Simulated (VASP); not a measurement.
# BaF2 in VASP: one cell, several levels of theory

What does VASP give for BaF2 (fluorite), under +4.6 % strain along x alone, the cell held fixed? Runs: PBE, r2SCAN. The results are then set beside those of the unnamed code for the same cell.

The runs shown are made with VASP 6.6.1. PAW datasets, plane waves. Spin-unpolarised throughout; all numbers are computed.

## 1. The system as given

The cell comes from an earlier relaxation with r2SCAN in another program, then strained, with the atoms relaxed again.

It is tetragonal, I4/mmm (No. 139); a = 4.380 Å, c = 6.479 Å in the conventional setting, 20.72 Å³ an atom. Near Ba stand 8 F at 2.72 Å; near F stand 4 Ba at 2.72 Å and 4 F at 3.10 Å.

As a file:

```cif
data_structure
_symmetry_space_group_name_H-M 'P 1'
_symmetry_Int_Tables_number 1
_cell_length_a 4.3801
_cell_length_b 4.4817
_cell_length_c 4.4817
_cell_angle_alpha 58.505
_cell_angle_beta 60.747
_cell_angle_gamma 60.747
_cell_volume 62.15
loop_
_atom_site_label
_atom_site_type_symbol
_atom_site_fract_x
_atom_site_fract_y
_atom_site_fract_z
_atom_site_occupancy
Ba1 Ba 0.00000 0.00000 0.00000 1
F1 F 0.25000 0.25000 0.25000 1
F2 F 0.75000 0.75000 0.75000 1
```

## 2. Single point with PBE

INCAR reads:

```
ENCUT = 520.000000
SIGMA = 0.020000
EDIFF = 1.00e-07
GGA = PE
PREC = Accurate
IBRION = -1
ISIF = 2
ISMEAR = -1
NBANDS = 19
NELM = 120
NSW = 0
LASPH = .TRUE.
LCHARG = .TRUE.
LELF = .TRUE.
LWAVE = .FALSE.
LREAL = .FALSE.
```

KPOINTS reads:

```
KPOINTS created by Atomic Simulation Environment
0
Gamma
8 8 8
0 0 0
```

KPOINTS_OPT reads:

```
special points
7
Reciprocal
0.0000000000 0.0000000000 0.0000000000 1
0.5000000000 0.0000000000 0.5000000000 1
0.6250000000 0.2500000000 0.6250000000 1
0.3750000000 0.3750000000 0.7500000000 1
0.5000000000 0.5000000000 0.5000000000 1
0.5000000000 0.2500000000 0.7500000000 1
0.2395830000 0.0625000000 -0.1770830000 1
```

POSCAR reads:

```
Ba F
 1.0000000000000000
     0.0000000000000000    3.0971637718000000    3.0971637718000000
     3.2393235890000001    0.0000000000000000    3.0971637718000000
     3.2393235890000001    3.0971637718000000    0.0000000000000000
 Ba  F
   1   2
Cartesian
  0.0000000000000000  0.0000000000000000  0.0000000000000000
  1.6196617944999998  1.5485818859000002  1.5485818859000005
  4.8589853835000012  4.6457456577000009  4.6457456577000009
```

Potentials: the recommended PBE PAW datasets, 24 valence electrons in the neutral cell.

Command:

```bash
$ mpirun -np 1 vasp_std
```

Standard output, without the iteration lines:

```text
POSCAR found type information on POSCAR BaF
 POSCAR found :  2 types and       3 ions
 LDA part: xc-table for (Slater+PW92), standard interpolation
 POSCAR, INCAR and KPOINTS ok, starting setup
 FFT: planning ... GRIDC
 FFT: planning ... GRID_SOFT
 FFT: planning ... GRID
 WAVECAR not read
 entering main loop
 Start KPOINTS_OPT (optional k-point list driver)
k-point batch [1-7\7]
```

OSZICAR:

```text
N       E                     dE             d eps       ncg     rms          rms(c)
DAV:   1     0.147891685594E+03    0.14789E+03   -0.12922E+04  2242   0.117E+03
DAV:   2    -0.112337667837E+02   -0.15913E+03   -0.15415E+03  2756   0.260E+02
DAV:   3    -0.187838670998E+02   -0.75501E+01   -0.75199E+01  2866   0.579E+01
DAV:   4    -0.189097173308E+02   -0.12585E+00   -0.12572E+00  2805   0.689E+00
DAV:   5    -0.189127069263E+02   -0.29896E-02   -0.29894E-02  2654   0.841E-01    0.840E+00
DAV:   6    -0.171025607541E+02    0.18101E+01   -0.78110E+00  2359   0.207E+01    0.402E+00
DAV:   7    -0.170894517618E+02    0.13109E-01   -0.25234E-01  2523   0.389E+00    0.208E+00
DAV:   8    -0.171065357059E+02   -0.17084E-01   -0.63906E-02  2340   0.267E+00    0.279E-01
DAV:   9    -0.171131187967E+02   -0.65831E-02   -0.91855E-03  2481   0.663E-01    0.139E-01
DAV:  10    -0.171162473974E+02   -0.31286E-02   -0.30948E-03  2332   0.356E-01    0.339E-02
DAV:  11    -0.171162388313E+02    0.85662E-05   -0.87089E-05  2606   0.727E-02    0.164E-02
DAV:  12    -0.171162664368E+02   -0.27606E-04   -0.35761E-05  2346   0.409E-02    0.360E-03
DAV:  13    -0.171162667569E+02   -0.32015E-06   -0.54687E-07  2668   0.524E-03    0.226E-03
DAV:  14    -0.171162674957E+02   -0.73877E-06   -0.66976E-07  2359   0.648E-03    0.128E-03
DAV:  15    -0.171162674349E+02    0.60845E-07   -0.40342E-08  2044   0.159E-03
   1 F= -.17116267E+02 E0= -.17116267E+02  d E =-.199873E-11
       N       E                     dE             ncg
DAV:   1     0.154215320366E+04   -0.53916E+04      266
DAV:   2     0.455288821064E+03   -0.10869E+04      345
DAV:   3     0.398053654343E+03   -0.57235E+02      310
DAV:   4     0.396834243907E+03   -0.12194E+01      355
DAV:   5     0.396803011234E+03   -0.31233E-01      312
DAV:   6     0.396801623825E+03   -0.13874E-02      381
DAV:   7     0.396801554168E+03   -0.69657E-04      323
DAV:   8     0.396801552240E+03   -0.19278E-05      247
DAV:   9     0.396801552232E+03   -0.83944E-08      190
```

The lines after F= are the extra pass for the points of KPOINTS_OPT, at fixed density; their E is not a total energy.

Parts of OUTCAR:

```text
k-points           NKPTS =     59   k-points in BZ     NKDIM =     59   number of bands    NBANDS=     19

   NELECT =      24.0000    total number of electrons

   dimension x,y,z NGX =    36 NGY =   36 NGZ =   36
   dimension x,y,z NGXF=    72 NGYF=   72 NGZF=   72

  energy-cutoff  :      520.00
  volume of cell :       62.15
      direct lattice vectors                 reciprocal lattice vectors
     0.000000000  3.097163772  3.097163772    -0.154353212  0.161438024  0.161438024
     3.239323589  0.000000000  3.097163772     0.154353212 -0.161438024  0.161438024
     3.239323589  3.097163772  0.000000000     0.154353212  0.161438024 -0.161438024

 k-points in reciprocal lattice and weights: KPOINTS created by Atomic Simulation Env
   0.00000000  0.00000000  0.00000000       0.002
   0.12500000 -0.00000000 -0.00000000       0.016
   0.25000000 -0.00000000 -0.00000000       0.016
   0.37500000  0.00000000  0.00000000       0.016
   0.50000000 -0.00000000 -0.00000000       0.008
   0.12500000  0.12500000  0.00000000       0.008
   0.25000000  0.12500000  0.00000000       0.031
   0.37500000  0.12500000  0.00000000       0.031
[... 51 more k-points ...]

 E-fermi :  -1.7062

 k-point     1 :       0.0000    0.0000    0.0000
  band No.  band energies     occupation
      1     -25.4603      2.00000
      2     -21.0980      2.00000
      3     -21.0918      2.00000
      4     -10.3514      2.00000
      5     -10.3514      2.00000
      6     -10.3490      2.00000
      7      -3.6058      2.00000
      8      -3.6058      2.00000
      9      -3.5699      2.00000
     10      -2.3663      2.00000
     11      -2.2368      2.00000
     12      -2.2368      2.00000
     13       4.3247      0.00000
     14       6.6080      0.00000
     15       6.9763      0.00000
     16       8.5379      0.00000
     17       8.9370      0.00000
     18       8.9370      0.00000
     19      12.6655      0.00000

 k-point     2 :       0.1250   -0.0000   -0.0000
  band No.  band energies     occupation
      1     -25.4375      2.00000
      2     -21.1269      2.00000
      3     -21.1039      2.00000
      4     -10.3812      2.00000
      5     -10.3687      2.00000
      6     -10.3659      2.00000
      7      -3.5416      2.00000
      8      -3.5305      2.00000
      9      -3.4427      2.00000
     10      -2.4216      2.00000
     11      -2.3034      2.00000
     12      -2.2651      2.00000
     13       4.6644      0.00000
     14       6.6274      0.00000
     15       6.9344      0.00000
     16       8.4757      0.00000
     17       8.8457      0.00000
     18       8.9421      0.00000
     19      12.2454      0.00000

 k-point     3 :       0.2500   -0.0000   -0.0000
  band No.  band energies     occupation
      1     -25.3811      2.00000
      2     -21.1987      2.00000
      3     -21.1337      2.00000
      4     -10.4496      2.00000
      5     -10.4096      2.00000
      6     -10.4039      2.00000
      7      -3.3995      2.00000
      8      -3.3874      2.00000
      9      -3.0904      2.00000
     10      -2.6074      2.00000
     11      -2.3640      2.00000
     12      -2.3300      2.00000
     13       5.4512      0.00000
     14       6.6827      0.00000
     15       6.8531      0.00000
     16       8.1879      0.00000
     17       8.8352      0.00000
     18       8.9618      0.00000
     19      11.2427      0.00000

 k-point     4 :       0.3750    0.0000    0.0000
  band No.  band energies     occupation
      1     -25.3224      2.00000
      2     -21.2739      2.00000
      3     -21.1627      2.00000
      4     -10.5136      2.00000
      5     -10.4494      2.00000
      6     -10.4383      2.00000
      7      -3.2883      2.00000
      8      -3.2362      2.00000
      9      -2.7845      2.00000
     10      -2.7223      2.00000
     11      -2.3876      2.00000
     12      -2.3790      2.00000
     13       6.1912      0.00000
     14       6.7489      0.00000
     15       6.7943      0.00000
     16       7.7442      0.00000
     17       8.9581      0.00000
     18       8.9944      0.00000
     19      10.9435      0.00000

 k-point     5 :       0.5000   -0.0000   -0.0000
  band No.  band energies     occupation
      1     -25.2974      2.00000
      2     -21.3060      2.00000
      3     -21.1745      2.00000
      4     -10.5390      2.00000
      5     -10.4655      2.00000
      6     -10.4516      2.00000
      7      -3.2493      2.00000
      8      -3.1755      2.00000
      9      -2.8421      2.00000
     10      -2.5749      2.00000
     11      -2.4082      2.00000
     12      -2.3759      2.00000
     13       6.5456      0.00000
     14       6.7753      0.00000
     15       6.7941      0.00000
     16       7.3823      0.00000
     17       9.0127      0.00000
     18       9.0381      0.00000
     19      11.2014      0.00000

 k-point     6 :       0.1250    0.1250    0.0000
  band No.  band energies     occupation
      1     -25.4293      2.00000
      2     -21.1345      2.00000
      3     -21.1095      2.00000
      4     -10.4103      2.00000
      5     -10.3955      2.00000
      6     -10.3397      2.00000
      7      -3.5230      2.00000
      8      -3.4586      2.00000
      9      -3.4330      2.00000
     10      -2.4867      2.00000
     11      -2.3426      2.00000
     12      -2.2180      2.00000
     13       4.7990      0.00000
     14       6.6247      0.00000
     15       6.9207      0.00000
     16       8.6149      0.00000
     17       8.6240      0.00000
     18       8.9892      0.00000
     19      12.7274      0.00000

 k-point     7 :       0.2500    0.1250    0.0000
  band No.  band energies     occupation
      1     -25.3836      2.00000
      2     -21.1879      2.00000
      3     -21.1377      2.00000
      4     -10.4746      2.00000
      5     -10.4434      2.00000
      6     -10.3521      2.00000
      7      -3.3934      2.00000
      8      -3.3356      2.00000
      9      -3.1462      2.00000
     10      -2.7281      2.00000
     11      -2.3487      2.00000
     12      -2.2426      2.00000
     13       5.4199      0.00000
     14       6.5527      0.00000
     15       7.0081      0.00000
     16       8.2151      0.00000
     17       8.7644      0.00000
     18       9.0405      0.00000
     19      11.8691      0.00000

 k-point     8 :       0.3750    0.1250    0.0000
  band No.  band energies     occupation
      1     -25.3253      2.00000
      2     -21.2560      2.00000
      3     -21.1734      2.00000
      4     -10.5306      2.00000
      5     -10.4793      2.00000
      6     -10.4001      2.00000
      7      -3.2372      2.00000
      8      -3.1966      2.00000
      9      -2.9140      2.00000
     10      -2.7838      2.00000
     11      -2.3757      2.00000
     12      -2.3069      2.00000
     13       5.9114      0.00000
     14       6.6961      0.00000
     15       7.0316      0.00000
     16       7.9012      0.00000
     17       8.9719      0.00000
     18       9.1064      0.00000
     19      11.1697      0.00000

 k-point     9 :       0.5000    0.1250    0.0000
  band No.  band energies     occupation
      1     -25.2889      2.00000
      2     -21.2995      2.00000
      3     -21.1947      2.00000
      4     -10.5496      2.00000
      5     -10.4842      2.00000
      6     -10.4520      2.00000
      7      -3.1625      2.00000
      8      -3.1209      2.00000
      9      -2.9777      2.00000
     10      -2.5562      2.00000
     11      -2.3862      2.00000
     12      -2.3545      2.00000
     13       6.0854      0.00000
     14       6.7342      0.00000
     15       6.9361      0.00000
     16       7.8814      0.00000
     17       9.0693      0.00000
     18       9.2190      0.00000
     19      11.1800      0.00000

 k-point    10 :      -0.3750    0.1250    0.0000
  band No.  band energies     occupation
      1     -25.2978      2.00000
      2     -21.2902      2.00000
      3     -21.1895      2.00000
      4     -10.5280      2.00000
      5     -10.4755      2.00000
      6     -10.4564      2.00000
      7      -3.1901      2.00000
      8      -3.1409      2.00000
      9      -2.9432      2.00000
     10      -2.6004      2.00000
     11      -2.4530      2.00000
     12      -2.2887      2.00000
     13       6.0524      0.00000
     14       6.7326      0.00000
     15       6.8739      0.00000
     16       7.8657      0.00000
     17       8.9537      0.00000
     18       9.3149      0.00000
     19      11.1401      0.00000

[... the tables of k-points 11 to 59 left out ...]

  Total       -0.6523157      0.2274266      0.2274266      0.0000000      0.0000000     -0.0000000
  in kB      -16.8172783      5.8632599      5.8632599      0.0000000      0.0000000     -0.0000000
  external PRESSURE =      -1.6969195 kB  Pullay stress =       0.0000000 kB

 POSITION                                       TOTAL-FORCE (eV/Angst)
 -----------------------------------------------------------------------------------
      0.00000      0.00000      0.00000        -0.000000      0.000000     -0.000000
      1.61966      1.54858      1.54858         0.000000      0.000000      0.000000
      4.85899      4.64575      4.64575         0.000000     -0.000000     -0.000000
 -----------------------------------------------------------------------------------
    total drift:                                0.000000      0.000000      0.000000

  FREE ENERGIE OF THE ION-ELECTRON SYSTEM (eV)
  ---------------------------------------------------
  free  energy   TOTEN  =       -17.1162674349 eV

  energy  without entropy=      -17.1162674349  energy(sigma->0) =      -17.11626743
```

Hardware: 1 MPI rank of Intel Xeon 6975P-C, shared host.

The levels at the points of KPOINTS_OPT are read from vasprun.xml.

Band energies at the special points (eV, zero at the top of v, the last band that the electrons fill by count):

```csv
point,v−1,v,c,c+1
Γ,-0.05,-0.05,6.51,8.80
X,-0.24,-0.07,7.11,8.85
U,-0.19,-0.12,7.37,9.18
K,-0.19,-0.12,7.37,9.18
L,-0.22,-0.19,8.74,8.97
W,-0.21,-0.10,7.30,9.69
```

Gap with PBE: 6.51 eV, valence top at (0.24, 0.06, -0.18), conduction bottom at Γ. Least direct gap: 6.56 eV. Pressure: -0.17 GPa; the forces vanish within 0.01 eV/Å.

Axes a, b and c in the maps are those of this run's conventional cell (a, b, c = 4.380, 4.380, 6.479 Å).

Density in a lattice plane of the grid's cell (edges 4.38 and 6.48 Å, at 0.000 of the third edge), which holds Ba and F.

Ten even steps from ' ' (0.00 e/Å³) to '@' (13.33 e/Å³):
```
    ..                      ..  
..                              
                ..              
            ..==**==..          
            ::**@@**::          
            ..==**==..          
                ..              
                                
                                
                                
                                
                                
                ..              
            ..==**==..          
            ::**@@**::          
            ..==**==..          
                ..              
..                              
    ..                      ..  
                                
```
Columns run along the first of these edges and rows up along the second, over one cell in 16 and 20 even steps from the bottom left corner. Atoms in the plane (fractional): Ba at (0.00, 0.00), F at (0.50, 0.75), F at (0.50, 0.25).

ELF in the same plane.

Values, 12 rows by 8 columns:
```
0.81 0.88 0.49 0.11 0.41 0.11 0.49 0.88
0.84 0.62 0.10 0.71 0.81 0.71 0.10 0.62
0.15 0.04 0.33 0.81 0.53 0.81 0.33 0.04
0.00 0.02 0.34 0.76 0.81 0.76 0.34 0.02
0.00 0.01 0.09 0.29 0.41 0.29 0.09 0.01
0.00 0.00 0.01 0.01 0.02 0.01 0.01 0.00
0.00 0.01 0.09 0.29 0.41 0.29 0.09 0.01
0.00 0.02 0.34 0.76 0.81 0.76 0.34 0.02
0.15 0.04 0.33 0.81 0.53 0.81 0.33 0.04
0.84 0.62 0.10 0.71 0.81 0.71 0.10 0.62
0.81 0.88 0.49 0.11 0.41 0.11 0.49 0.88
0.33 0.81 0.79 0.04 0.02 0.04 0.79 0.81
```
Columns run along the first of these edges and rows up along the second, over one cell in 8 and 12 even steps from the bottom left corner. Atoms in the plane (fractional): Ba at (0.00, 0.00), F at (0.50, 0.75), F at (0.50, 0.25).

Both are smooth fields of the valence electrons: close to the nuclei they are not physical.

Outside the cores ELF peaks at 0.82 in the shell around F, 0.6 Å from F.

(Part 1 of 2 ends here.)

Wall time of the runs with 3 atoms in the input: PBE single point, 32 s; r2SCAN single point, 2.1 min. They ran on one MPI rank of Intel Xeon 6975P-C. This isn't a like-for-like benchmark. The machines were shared, so the times are rough.
